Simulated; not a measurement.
ZrS2 in the 3R-MoS2-type structure, relaxed with r2SCAN+rVV10, was run in a PAW code under altered settings. All numbers are computed, without spin polarisation but where a row says otherwise.

```
CELL_PARAMETERS angstrom
1.78238 1.02906 6.17279
-1.78238 1.02906 6.17279
0.00000 -2.05812 6.17279
ATOMIC_POSITIONS crystal
Zr 0.99988 0.99988 0.99988
S 0.41789 0.41789 0.41789
S 0.24889 0.24889 0.24889
```

The base run's other keys:
```yaml
kpoints:
  mp_grid: { grid: [4, 4, 4] }
hamiltonian:
  xc: hse06
scf:
  occupations: { method: fixed }
  n_extra_bands: 4
```

It takes 19 iterations with 1305 plane waves at 420 eV and 13 k points, and leaves a mean stress of -0.09 GPa. The gap over this mesh is 0.984 eV. It ran on 4 threads of Arm Neoverse N1, on a shared host.

Outcomes, with energy and stress as changes against the base:
```csv
setting,outcome,ΔF (meV/atom),Δ mean stress (GPa),gap on the mesh (eV),iterations,wall time
"PBE hybrid, exx coeff 0.4, omega 0.5 1/Å",converged,–,-0.1,0.769,20,22 s
scf.exx.ecutfock_ratio: 1,converged,-0.2,0.0,0.984,19,18 s
hamiltonian.xc: wpbeh,converged,–,+0.3,0.983,18,21 s
scf.exx.singularity: none,converged,-0.3,0.0,0.984,19,20 s
scf.mixing.preconditioner: kerker,converged,0.0,0.0,0.984,18,21 s
```
A dash marks a value that wasn't obtained or can't be compared. Stress is positive in compression. The base took 20 s.

- PBE hybrid, exx coeff 0.4, omega 0.5 1/Å. That is 40 % exact exchange, screened with ω = 0.5 1/Å, against HSE06's 25 % screened at 0.208 1/Å. The mean stress moves by -0.1 GPa and the gap on the mesh by -0.215 eV (to 0.769). Totals of different functionals aren't comparable.
- hamiltonian.xc: wpbeh. The mean stress moves by +0.3 GPa and the gap on the mesh by -0.001 eV (to 0.983). It's another functional on the same cell, so totals aren't comparable.

Within 1 meV an atom, 0.1 GPa and 0.005 eV of the base stay: scf.exx.ecutfock_ratio: 1; scf.exx.singularity: none; scf.mixing.preconditioner: kerker.

The program warns that its thresholds are loose for a hybrid's stress.

The meshes of the hybrids are coarse, so their gaps aren't converged to the digits shown.
